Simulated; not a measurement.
A single layer of W2C after relaxation (a trial structure of the M2X type):

```xyz
3
Lattice="2.8572 0.0000 0.0000 -1.4286 2.4744 0.0000 0.0000 0.0000 30.0000" Properties=species:S:1:pos:R:3 pbc="T T F"
W     0.0000    1.6496   16.3303
W     1.4286    0.8248   13.6697
C     0.0000    0.0000   15.0000
```

The calculation used an electronic-structure code, DFT PBE+D3(BJ), scalar-relativistic, plane waves, PAW. Plane waves to 420 eV, a k mesh through Γ of 18×18×1 on the computed 3-atom cell and Gaussian smearing (0.10 eV); no spin polarisation. No periodic images along c.

Problem. Estimate the band gap on the sampled k points.

Solution. None (metal).

Problem. Give the work function.

Solution. 5.18 eV.

Problem. Predict the Bader charges (e).

Solution. W1 0.73, W2 0.73, C3 -1.46.

Spin-orbit coupling is left out, which matters for the bands of heavy elements.

Cost: 1 run of about 2.8 core-minutes, on Intel Xeon Processor @ 2.50GHz (Skylake/Cascade Lake) (shared hosts).